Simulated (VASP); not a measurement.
# Bi6Te7Se2 (Cm) in VASP: further runs

One crystal, Bi6Te7Se2, is run at these levels: PBE; tasks: relaxation of cell and atoms.

All numbers are computed with VASP 6.6.1; they aren't measurements. Logs are shortened: lines on timing, memory, paths and dates and some standing lists are left out, and cuts for length are marked.

**1. The crystal as given**

The structure is monoclinic, space group Cm (No. 8). Conventional cell: a = 7.500 Å, b = 12.991 Å, c = 10.343 Å, α = 90.00°, β = 103.99°, γ = 90.00°. Bi (site symmetry m) is surrounded by 5 Te at 3.04 to 3.21 Å and 1 Se at 3.21 Å. Bi (site symmetry 1) is surrounded by 5 Te at 3.04 to 3.21 Å and 1 Se at 3.21 Å. Bi (site symmetry m) is surrounded by 4 Te at 3.04 to 3.21 Å and 2 Se at 3.04 to 3.21 Å. Bi (site symmetry 1) has 4 Te at 3.04 to 3.21 Å and 2 Se at 3.04 to 3.21 Å as nearest neighbours. Se (site symmetry m) has 6 Bi at 3.21 Å as nearest neighbours. Se (site symmetry m) has 3 Bi at 3.04 Å as nearest neighbours. Te (site symmetry 1) is surrounded by 6 Bi at 3.21 Å. Around Te (site symmetry 1) lie 3 Bi at 3.04 Å.

The cell was built by a generator and needn't be a form met in nature.

**2. Relaxation of cell and atoms, PBE**

Contents of INCAR:

```
PREC = Accurate ; ENCUT = 600
EDIFF = 1E-6 ; ISMEAR = 0
SIGMA = 0.03 ; LREAL = False
LASPH = True ; NELM = 80
ALGO = Normal ; ISIF = 3
LWAVE = False ; LCHARG = False
GGA = PE ; IBRION = 2
NSW = 90 ; EDIFFG = -0.01
KPAR = 4
```

Contents of KPOINTS:

```
Automatic mesh
0
Gamma
  4 4 4
```

Contents of POSCAR:

```
Bi6Te7Se2
1.0
    6.4952563100     -3.7500379800      0.0000000000
    0.0000000000     -7.5000759500      0.0000000000
    2.1650854400     -1.2500126600    -10.0362685100
Bi Se Te
6 2 7
Direct
    0.0666666700      0.6666666700      0.8000000000
    0.7333333300      0.3333333300      0.8000000000
    0.4000000000      0.0000000000      0.8000000000
    0.2666666700      0.6666666700      0.2000000000
    0.9333333300      0.3333333300      0.2000000000
    0.6000000000      0.0000000000      0.2000000000
    0.6666666700      0.6666666700      0.0000000000
    0.8761666700      0.6666666700      0.3715000000
    0.3333333300      0.3333333300      0.0000000000
    0.0000000000      0.0000000000      0.0000000000
    0.5428333300      0.3333333300      0.3715000000
    0.2095000000      0.0000000000      0.3715000000
    0.4571666700      0.6666666700      0.6285000000
    0.1238333300      0.3333333300      0.6285000000
    0.7905000000      0.0000000000      0.6285000000
```

Potentials or basis: VASP PAW PBE potentials, release 64 (Bi_d, Se, Te).

Command:

```sh
$ cat potpaw_PBE.64/Bi_d/POTCAR potpaw_PBE.64/Se/POTCAR potpaw_PBE.64/Te/POTCAR > POTCAR
$ mpirun -np 4 vasp_std > vasp.out
```

OUTCAR:

```text
PREC = Accurate
   ENCUT = 600
   EDIFF = 1E-6
   ISMEAR = 0
   LREAL = False
   LASPH = True
   NELM = 80
   ISIF = 3
   GGA = PE
   IBRION = 2
   NSW = 90
   EDIFFG = -0.01

 ion  position               nearest neighbor table
   1  0.067  0.667  0.800-  15 3.04  13 3.04  14 3.04  10 3.21   9 3.21   7 3.21
   2  0.733  0.333  0.800-  15 3.04  13 3.04  14 3.04  10 3.21   9 3.21   7 3.21
   3  0.400  0.000  0.800-  13 3.04  14 3.04  15 3.04   9 3.21   7 3.21  10 3.21
   4  0.267  0.667  0.200-  12 3.04  11 3.04   8 3.04  10 3.21   7 3.21   9 3.21
   5  0.933  0.333  0.200-  12 3.04  11 3.04   8 3.04  10 3.21   7 3.21   9 3.21
   6  0.600  0.000  0.200-  11 3.04   8 3.04  12 3.04   7 3.21   9 3.21  10 3.21
   7  0.667  0.667  0.000-   6 3.21   5 3.21   3 3.21   1 3.21   4 3.21   2 3.21
   8  0.876  0.667  0.371-   6 3.04   4 3.04   5 3.04
   9  0.333  0.333  0.000-   3 3.21   6 3.21   1 3.21   2 3.21   5 3.21   4 3.21
  10  0.000  0.000  0.000-   5 3.21   1 3.21   4 3.21   2 3.21   3 3.21   6 3.21
  11  0.543  0.333  0.371-   6 3.04   4 3.04   5 3.04  15 3.59  14 3.59  13 3.59
  12  0.209  0.000  0.371-   4 3.04   5 3.04   6 3.04  14 3.59  13 3.59  15 3.59
  13  0.457  0.667  0.629-   3 3.04   2 3.04   1 3.04  12 3.59  11 3.59
  14  0.124  0.333  0.629-   3 3.04   2 3.04   1 3.04  12 3.59  11 3.59
  15  0.791  0.000  0.629-   2 3.04   1 3.04   3 3.04  11 3.59  12 3.59

  LATTYP: Found a base centered monoclinic cell.
 ALAT       =     7.5000759586
 B/A-ratio  =     1.7320508055
 C/A-ratio  =     1.3790473064
 COS(beta)  =    -0.2417127623

  Lattice vectors:

 A1 = (  -6.4952563100,  -3.7500379700,   0.0000000000)
 A2 = (   0.0000000000,   7.5000759500,   0.0000000000)
 A3 = (   2.1650854400,  -1.2500126600, -10.0362685100)

Analysis of symmetry for initial positions (statically):
=====================================================================
 Subroutine PRICEL returns:
 Original cell was already a primitive cell.

 Routine SETGRP: Setting up the symmetry group for a
 base centered monoclinic supercell.

 Subroutine GETGRP returns: Found  2 space group operations
 (whereof  1 operations were pure point group operations)
 out of a pool of  4 trial point group operations.

The static configuration has the point symmetry C_1 .
 The point group associated with its full space group is C_1h.

Analysis of symmetry for dynamics (positions and initial velocities):
=====================================================================
 Subroutine PRICEL returns:
 Original cell was already a primitive cell.

 Routine SETGRP: Setting up the symmetry group for a
 base centered monoclinic supercell.

 Subroutine GETGRP returns: Found  2 space group operations
 (whereof  1 operations were pure point group operations)
 out of a pool of  4 trial point group operations.

The dynamic configuration has the point symmetry C_1 .
 The point group associated with its full space group is C_1h.

 Subroutine INISYM returns: Found  2 space group operations
 (whereof  1 operations are pure point group operations),
 and found     1 'primitive' translations

----------------------------------------------------------------------------------------

                                     Primitive cell

  volume of cell :     488.9160

  direct lattice vectors                    reciprocal lattice vectors
     6.495256310 -3.750037980  0.000000000     0.153958513  0.000000000  0.033212875
     0.000000000 -7.500075950  0.000000000    -0.076979256 -0.133331983 -0.000000000
     2.165085440 -1.250012660-10.036268510     0.000000000  0.000000000 -0.099638626

  length of vectors
     7.500075959  7.500075950 10.342959548     0.157500218  0.153958513  0.099638626

  position of ions in fractional coordinates (direct lattice)
     0.066666670  0.666666670  0.800000000
     0.733333330  0.333333330  0.800000000
     0.400000000  0.000000000  0.800000000
     0.266666670  0.666666670  0.200000000
     0.933333330  0.333333330  0.200000000
     0.600000000  0.000000000  0.200000000
     0.666666670  0.666666670  0.000000000
     0.876166670  0.666666670  0.371500000
     0.333333330  0.333333330  0.000000000
     0.000000000  0.000000000  0.000000000
     0.542833330  0.333333330  0.371500000
     0.209500000  0.000000000  0.371500000
     0.457166670  0.666666670  0.628500000
     0.123833330  0.333333330  0.628500000
     0.790500000  0.000000000  0.628500000

  ion indices of the primitive-cell ions
   primitive index   ion index
                 1           1
                 2           2
                 3           3
                 4           4
                 5           5
                 6           6
                 7           7
                 8           8
                 9           9
                10          10
                11          11
                12          12
                13          13
                14          14
                15          15

----------------------------------------------------------------------------------------

 KPOINTS: Automatic mesh

Automatic generation of k-mesh.
 Grid dimensions read from file:
 generate k-points for:    4    4    4

 Generating k-lattice:

  Cartesian coordinates                     Fractional coordinates (reciprocal lattice)
     0.038489628  0.000000000  0.008303219     0.250000000  0.000000000  0.000000000
    -0.019244814 -0.033332996 -0.000000000     0.000000000  0.250000000  0.000000000
     0.000000000  0.000000000 -0.024909656     0.000000000  0.000000000  0.250000000

  Length of vectors
     0.039375054  0.038489628  0.024909656

  Shift w.r.t. Gamma in fractional coordinates (k-lattice)
     0.000000000  0.000000000  0.000000000

 Subroutine IBZKPT returns following result:
 ===========================================

 Found     24 irreducible k-points:

 Following reciprocal coordinates:
            Coordinates               Weight
  0.000000  0.000000  0.000000      1.000000
  0.250000  0.000000  0.000000      4.000000
  0.500000  0.000000  0.000000      2.000000
  0.000000  0.250000  0.000000      2.000000
  0.500000  0.250000  0.000000      2.000000
 -0.250000  0.250000 -0.000000      4.000000
[... 16 lines left out ...]
 -0.250000  0.250000  0.500000      4.000000
  0.000000  0.500000  0.500000      1.000000
   k-points           NKPTS =     24   k-points in BZ     NKDIM =     24   number of bands    NBANDS=     86
   number of dos      NEDOS =    301   number of ions     NIONS =     15
   total plane-waves  NPLWV = 302400
   dimension x,y,z NGX =    60 NGY =   60 NGZ =   84
   dimension x,y,z NGXF=   120 NGYF=  120 NGZF=  168
   ions per type =               6   2   7
   NGX,Y,Z   is equivalent  to a cutoff of  13.30, 13.30, 13.50 a.u.
   NGXF,Y,Z  is equivalent  to a cutoff of  26.60, 26.60, 27.00 a.u.
 SYSTEM =  unknown system
   PREC   = accura    normal or accurate (medium, high low for compatibility)
   ISTART =      0    job   : 0-new  1-cont  2-samecut
   ICHARG =      2    charge: 1-file 2-atom 10-const
   ISPIN  =      1    spin polarized calculation?
   LNONCOLLINEAR =      F non collinear calculations
   LSORBIT =      F    spin-orbit coupling
   LASPH  =      T    aspherical Exc in radial PAW
   ENCUT  =  600.0 eV  44.10 Ry    6.64 a.u.  14.98 14.98 20.66*2*pi/ulx,y,z
   NELM   =     80;   NELMIN=  2; NELMDL= -5     # of ELM steps
   EDIFF  = 0.1E-05   stopping-criterion for ELM
   LREAL  =      F    real-space projection
   EDIFFG = -.1E-01   stopping-criterion for IOM
   NSW    =     90    number of steps for IOM
   IBRION =      2    ionic relax: 0-MD 1-quasi-New 2-CG
   NFREE  =      1    steps in history (QN), initial steepest desc. (CG)
   ISIF   =      3    stress and relaxation
   ISYM   =      2    0-nonsym 1-usesym 2-fastsym
   POTIM  = 0.5000    time-step for ionic-motion
   TEBEG  =    0.0;   TEEND  =   0.0 temperature during run
   PSTRESS=    0.0 pullay stress
   NELECT =     144.0000    total number of electrons
   NUPDOWN=      -1.0000    fix difference up-down
   EMIN   =  10.00;   EMAX   =-10.00  energy-range for DOS
   EFERMI =   0.00;   METHOD = LEGACY
   ISMEAR =     0;   SIGMA  =   0.03  broadening in eV -4-tet -1-fermi 0-gaus
   EFERMI_NEDOS =   21; number of points for ismear=-14 and -15
   IALGO  =     38    algorithm
   IMIX   =      4    mixing-type and parameters
     AMIX     =   0.40;   BMIX     =  1.00
     AMIX_MAG =   1.60;   BMIX_MAG =  1.00
  volume/ion in A,a.u.               =      32.59       219.96
  Fermi-wavevector in a.u.,A,eV,Ry     =   1.089225  2.058337 16.142102  1.186411
  Thomas-Fermi vector in A             =   2.225424
   LORBIT       =      0    0 simple, 1 ext, 2 COOP (PROOUT), +10 PAW based schemes
   GGA     = PE    functional components
   LHFCALC =     F    Hartree Fock is set to
   AEXX    =    0.0000 exact exchange contribution
   IVDW    =     0    specifies the selected vdW correction
   LEPSILON=     F    determine dielectric tensor
   LRPA    =     F    only Hartree local field effects (RPA)
 conjugate gradient relaxation of ions
 non-spin polarized calculation
 Gauss-broadening in eV      SIGMA  =   0.03
  energy-cutoff  :      600.00
  volume of cell :      488.92
 maximum number of plane-waves:     16344
   NGX = 29   NGY = 29   NGZ = 41

--------------------------------------- Ionic step        1  -------------------------------------------

 number of electron     143.9999983 magnetization

 Free energy of the ion-electron system (eV)
  ---------------------------------------------------
  ext. energy  EPLUGINS =         0.00000000
  ---------------------------------------------------
  free energy    TOTEN  =       -55.89555628 eV

  energy without entropy =      -55.89555620  energy(sigma->0) =      -55.89555624

------------------------ aborting loop because EDIFF is reached ----------------------------------------

  FORCE on cell =-STRESS in cart. coord.  units (eV):
  Direction    XX          YY          ZZ          XY          YZ          ZX
  --------------------------------------------------------------------------------------
  -------------------------------------------------------------------------------------
  Total        6.5908360      6.5069767      5.7741159     -0.0726243     -0.0322603      0.0558764
  in kB       21.5981654     21.3233583     18.9217740     -0.2379899     -0.1057169      0.1831069
  external PRESSURE =      20.6144326 kB  Pullay stress =       0.0000000 kB
[... 128 lines left out ...]
  FREE ENERGIE OF THE ION-ELECTRON SYSTEM (eV)
  ---------------------------------------------------
  free  energy   TOTEN  =       -56.0710072142 eV

  energy  without entropy=      -56.0710072094  energy(sigma->0) =      -56.07100721

 E-fermi :   5.0240     XC(G=0):  -8.9755

 val. band max:        4.8758579177   @ k =   0.0000   0.0000   0.0000
 cond. band min:       5.3226082742   @ k =   0.0000   0.0000   0.0000
 fundamental gap:      0.4467503565
 Fermi energy:         5.0240203457

 k-point     1 :       0.0000    0.0000    0.0000
  band No.  band energies     occupation
      1     -18.1084      2.00000
      2     -18.1037      2.00000
      3     -18.1006      2.00000
      4     -18.0980      2.00000
      5     -18.0959      2.00000
      6     -18.0959      2.00000
[... 2077 lines left out ...]
     83       7.6355      0.00000
     84       7.7859      0.00000
 [bands above 84 left out]

[... ionic steps 4 to 28 ...]

--------------------------------------- Ionic step       29  -------------------------------------------

 number of electron     143.9999994 magnetization

------------------------ aborting loop because EDIFF is reached ----------------------------------------
[... 93 lines left out ...]
--------------------------------------- Ionic step       31  -------------------------------------------

 number of electron     143.9999992 magnetization

 Free energy of the ion-electron system (eV)
  ---------------------------------------------------
  ext. energy  EPLUGINS =         0.00000000
  ---------------------------------------------------
  free energy    TOTEN  =       -56.32867440 eV

  energy without entropy =      -56.32867440  energy(sigma->0) =      -56.32867440

 E-fermi :   4.8584     XC(G=0):  -8.9244

 val. band max:        4.7342938991   @ k =   0.0000   0.0000   0.0000
 cond. band min:       5.2388976689   @ k =   0.0000   0.0000   0.0000
 fundamental gap:      0.5046037697
 Fermi energy:         4.8583942072

 k-point     1 :       0.0000    0.0000    0.0000
  band No.  band energies     occupation
      1     -18.1815      2.00000
      2     -18.1765      2.00000
      3     -18.1738      2.00000
      4     -18.1700      2.00000
      5     -18.1688      2.00000
      6     -18.1686      2.00000
[... 2077 lines left out ...]
     83       7.4961      0.00000
     84       7.7056      0.00000
 [bands above 84 left out]

------------------------ aborting loop because EDIFF is reached ----------------------------------------

  FORCE on cell =-STRESS in cart. coord.  units (eV):
  Direction    XX          YY          ZZ          XY          YZ          ZX
  --------------------------------------------------------------------------------------
  -------------------------------------------------------------------------------------
  Total        0.0498872      0.0510259      0.0572779      0.0009862     -0.0013623      0.0023596
  in kB        0.1500694      0.1534949      0.1723019      0.0029666     -0.0040980      0.0070982
  external PRESSURE =       0.1586221 kB  Pullay stress =       0.0000000 kB
[... 30 lines left out ...]
  FREE ENERGIE OF THE ION-ELECTRON SYSTEM (eV)
  ---------------------------------------------------
  free  energy   TOTEN  =       -56.3286743982 eV

  energy  without entropy=      -56.3286743982  energy(sigma->0) =      -56.32867440

 reached required accuracy - stopping structural energy minimisation
```

Wall time 1.8 h (4 MPI ranks of Intel Xeon 6975P-C (Granite Rapids), shared host); peak memory 1.4 GiB.

Results:

```
Free energy                            : -56.3287 eV
Relaxed volume                         : 35.51 Å³/atom
Relaxed cell                           : a = 7.598 Å, b = 7.599 Å, c = 10.943 Å, α = 83.42°, β = 76.74°, γ = 60.00°
Space group after relaxing (to 0.05 Å) : Cm (No. 8)
Energy gained by relaxing              : 28.9 meV/atom
Ionic steps                            : 31
Pressure after relaxing                : 0.0 GPa
Largest force after relaxing           : 0.007 eV/Å
Band gap on the k mesh                 : 0.50 eV, direct
```

Forces on the atoms (eV/Å):
```
Bi  -0.001  0.000 -0.005
Bi  -0.002 -0.002 -0.003
Bi   0.001  0.002 -0.003
Bi   0.005 -0.003  0.005
Bi  -0.001  0.001  0.004
Bi  -0.001  0.000  0.004
Se   0.000  0.000  0.000
Se   0.001  0.000  0.000
Te  -0.002 -0.001 -0.002
Te   0.000  0.002 -0.002
Te   0.002  0.001  0.005
Te   0.000 -0.002  0.005
Te  -0.001  0.001 -0.003
Te   0.001  0.003 -0.003
Te  -0.002 -0.002 -0.003
```

The path:
```csv
step,energy change (eV),largest force (eV/Å),pressure (GPa),volume (Å³)
1,0.0000,0.8606,2.06,488.92
2,-0.1559,0.9438,-1.08,519.19
3,-0.1755,0.9218,-0.35,511.28
4,-0.2488,0.6918,-0.24,511.51
5,-0.3167,0.2285,0.05,511.99
6,-0.3355,0.1746,-0.04,513.19
7,-0.3560,0.2097,-0.24,516.26
8,-0.3676,0.1797,-0.02,514.71
9,-0.3735,0.1622,0.26,512.83
10,-0.3849,0.1405,0.17,514.85
11,-0.4006,0.1109,-0.02,519.32
12,-0.3966,0.2077,-0.31,528.31
13,-0.4045,0.1240,-0.14,523.00
14,-0.4109,0.1127,0.09,522.30
15,-0.4112,0.1199,0.15,522.15
16,-0.4186,0.1064,0.08,524.17
17,-0.4241,0.1052,0.00,527.21
18,-0.4244,0.1058,-0.03,528.16
19,-0.4282,0.0672,0.01,528.79
20,-0.4301,0.0442,0.05,529.46
21,-0.4301,0.0476,0.07,529.62
22,-0.4312,0.0585,-0.08,532.12
23,-0.4313,0.0556,-0.07,531.79
24,-0.4325,0.0269,0.01,531.90
25,-0.4325,0.0306,0.02,531.92
26,-0.4327,0.0134,-0.01,532.44
27,-0.4327,0.0149,-0.01,532.48
28,-0.4329,0.0189,0.00,532.48
29,-0.4329,0.0196,0.00,532.48
30,-0.4331,0.0105,0.01,532.55
31,-0.4331,0.0075,0.02,532.61
```

Final structure:
```
CELL_PARAMETERS angstrom
6.58004 -3.79899 0.00865
-0.00058 -7.59898 0.00433
2.18392 -1.26089 -10.64849
ATOMIC_POSITIONS crystal
Bi 0.05519 0.66667 0.81382
Bi 0.72873 0.34046 0.81294
Bi 0.40253 0.99287 0.81294
Bi 0.27051 0.66667 0.19049
Bi 0.93004 0.34601 0.18991
Bi 0.60938 0.98732 0.18991
Se 0.66279 0.66667 0.00197
Se 0.89729 0.66667 0.32973
Te 0.33674 0.32909 0.00219
Te 0.99916 0.00425 0.00219
Te 0.54908 0.32697 0.35341
Te 0.20938 0.00637 0.35341
Te 0.44260 0.66667 0.64878
Te 0.12204 0.32916 0.64916
Te 0.78454 0.00417 0.64916
```

Levels at points of the mesh, in eV from the valence-band top:
| k point | band 70 | band 71 | band 72 | band 73 | band 74 | band 75 |
| --- | --- | --- | --- | --- | --- | --- |
| (0.00, 0.00, 0.00) | -0.44 | -0.41 | 0.00 | 0.50 | 1.25 | 1.26 |
| (0.50, 0.00, 0.00) | -0.44 | -0.39 | -0.30 | 0.98 | 1.37 | 1.45 |
| (0.00, 0.50, 0.00) | -0.42 | -0.38 | -0.14 | 1.21 | 1.30 | 1.48 |
| (0.00, 0.00, 0.50) | -0.59 | -0.52 | -0.27 | 0.77 | 1.44 | 1.45 |
| (0.50, 0.00, 0.50) | -0.63 | -0.55 | -0.52 | 1.42 | 1.58 | 1.59 |
| (0.00, 0.50, 0.50) | -0.66 | -0.59 | -0.49 | 0.96 | 1.74 | 1.79 |

Caveat: spin-orbit coupling is left out, which as a rule narrows the gap of such compounds by several tenths of an eV; this functional lacks dispersion, which binds the layers, so the pressure and a relaxed spacing across them are unreliable.

[end of part 1 of 2]
